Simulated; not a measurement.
## Pressure against volume: SbAs

```
Sb As
1.0
     3.90995    0.00000    0.00000
    -1.95497    3.38612    0.00000
     0.00000    0.00000    3.79932
Sb As
1 1
Cartesian
  0.0000 0.0000 0.0000
  0.0000 2.2574 1.8997
```

The structure comes from a relaxation in the same program, started in the WC type, and has space group P-6m2. Whether it is a known phase or the ground state wasn't checked.

No spin–orbit coupling, which matters for the heavy atoms here.

All numbers are computed: DFT, PBE, all-electron LAPW, scalar-relativistic; DFT, PBE, PAW with the program's default frozen-core files, scalar-relativistic.

For LAPW: a Γ-centred 13×13×12 k mesh, Fermi–Dirac smearing of 0.03 eV, basis error target 0.5 meV/atom, no spin polarisation. PAW takes a cutoff of 420 eV at this cell. The runs share mesh, smearing and spin set-up. Plane-wave (PAW) pressures include the program's estimate of the Pulay term.

The cell above is scaled evenly, with fractional coordinates and shape held.

```
V/V(cell)  V (Å³/atom)  P, LAPW (GPa)  P, PAW (GPa)
   0.9405       23.654           4.58          4.57
   0.9700       24.396           2.15          2.14
   1.0000       25.151           0.05          0.04
   1.0300       25.905          -1.70         -1.71
   1.0600       26.660          -3.14         -3.14
```

**Question.** What do Birch–Murnaghan fits to the pressures give?

**Answer.** LAPW: V0 = 25.17 Å³/atom, B0 = 63 GPa, B0′ = 5.0; PAW: V0 = 25.17 Å³/atom, B0 = 63 GPa, B0′ = 5.0.

PAW's V0 lies -0.01 % from the all-electron value and its B0 0.0 %. With shape and internal coordinates held, B0 is an upper bound to the relaxed modulus.

Timing: 10 timed runs behind this (inputs of 2 atoms) took 24 s to 2.3 min of wall time each (median 82 s), on one thread of Arm Neoverse N1. Launch command: `dft run input.yaml --threads 1 --pin off --max-ram 2048MiB --backend cpu --events-out ev --progress --plain --runs-dir out`. The hosts were shared with other jobs. The program was a development build.
